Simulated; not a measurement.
**Calculated 119Sn Mössbauer parameters for SnS under strain**

Cell: an entry of the Crystallography Open Database (COD), relaxed with PBE at fixed cell and then changed (z compressed by 2 %, ions relaxed).

```yaml
crystal:
  lattice:
    - [0.00000, 2.90000, 2.84200]
    - [2.90000, 0.00000, 2.84200]
    - [2.90000, 2.90000, 0.00000]
  atoms:
    - { symbol: Sn, position: [0.50000, 0.50000, 0.50000] }
    - { symbol: S, position: [0.00000, 0.00000, 0.00000] }
```

Sites (sets of like atoms) are named by element and the number of their first atom in this list.

All values are calculated (DFT, PBE, plane waves and PAW, scalar-relativistic, 420 eV cutoff, Γ-centred 13×13×13 k-points, Fermi–Dirac smearing 0.02 eV), not measured.

Isomer shifts (against SnO₂) follow from the electron density at the nucleus, δ = α(ρ − ρ₀), with α = 0.099 mm s⁻¹ a₀³ and ρ₀ = 183191.44 a₀⁻³ from a line fitted to 8 measured compounds at this level of theory (rms miss 0.12 mm/s). ΔE_Q = ½eQV_zz(1 + η²/3)^½ with Q = -0.132 b for the 23.9 keV state.

(1) What would the 119Sn spectrum's parameters be?

## Answers

(1) 

```
site  atoms         first shell  ρ − ρ₀ (a₀⁻³)  δ (mm/s)  ΔE_Q (mm/s)     η
  Sn      1  6 S at 2.84–2.90 Å           38.0      3.75         0.24  0.00
```

The shift of Sn is typical of Sn(II).

Without spin–orbit coupling (the program notes it for Sn) the gradients can shift by some per cent, and by up to a factor of two, as the program warns. With a gap of 0.4 eV on this mesh, the gradients can still move by some per cent as the k-mesh gets denser. Shifts outside the range of the fitted compounds (-0.5 to 3.2 mm/s for Sn) are extrapolations.

Run time: the run behind this (2 atoms in its input) took 9.6 s (wall time) on one thread of Intel Xeon Platinum 8488C (Sapphire Rapids), with a peak memory of 0.54 GiB. Launch command: `dft run input.yaml --threads 1 --pin off --max-ram 3072MiB --backend cpu --events-out ev --progress --plain --runs-dir out`. The host was shared, and the program was a development build.
